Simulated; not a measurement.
**zincblende-structured TiAs**

Computed with an electronic-structure code (plane waves, PAW, 420 eV cutoff): PBE, scalar-relativistic, no spin polarisation, 12×12×12 k-mesh, Gaussian smearing of 0.05 eV; PAW files: the program's generated set soft_2.

```cif
data_structure
_symmetry_space_group_name_H-M 'P 1'
_symmetry_Int_Tables_number 1
_cell_length_a 4.0740
_cell_length_b 4.0740
_cell_length_c 4.0740
_cell_angle_alpha 60.000
_cell_angle_beta 60.000
_cell_angle_gamma 60.000
_cell_volume 47.81
loop_
_atom_site_label
_atom_site_type_symbol
_atom_site_fract_x
_atom_site_fract_y
_atom_site_fract_z
_atom_site_occupancy
Ti1 Ti 0.00000 0.00000 0.00000 1
As1 As 0.25000 0.25000 0.25000 1
```

The start was a prototype's sites filled with these elements, not a measured cell.

The geometry was relaxed with PBE and stays fixed; the gap of the first row includes a band path, the others are on their meshes. A negative pressure means that the level wants a smaller cell.

```
                       level            k-mesh  gap (eV)  P (GPa)  rough cost (core-min)
                         PBE          12×12×12     metal      0.0                      –
                      r²SCAN  12×12×12, 500 eV     metal     -1.1                    0.3
PBE with spin–orbit coupling          12×12×12     metal      0.0                    0.7
```

(1) Give the gap and the pressure for PBEsol (12×12×12).

(2) What do the gap and the pressure become under LDA (12×12×12)?

Answers:

(1) Gap zero (metallic), pressure -2.9 GPa; cost about 8 core-seconds.

(2) Gap zero (metallic), pressure -5.1 GPa; cost roughly 7 core-seconds.

**Reading the ladder.**

To first order a pressure P at this geometry moves the equilibrium volume by ΔV/V ≈ P/B0, with B0 = 74 GPa from PBE's equation of state: r²SCAN −1.07/74.1 = −1.4 %, about 23.6 Å³/atom; PBEsol −2.91/74.1 = −3.9 %, about 23.0 Å³/atom; LDA −5.12/74.1 = −6.9 %, about 22.3 Å³/atom (from 23.91). These are estimates, not relaxations, and those over 6 % overshoot where the cell shrinks, since it stiffens.

The pressures rise from LDA over PBEsol to PBE. The gradient terms favour an uneven density and so weaken the binding; PBEsol's are smaller than PBE's, and LDA has none.

The cell is a metal with an odd number of electrons, and spin polarisation wasn't tried.

Pressures are a third of the stress tensor's trace; costs are rough, on shared cores (Arm Neoverse V2).
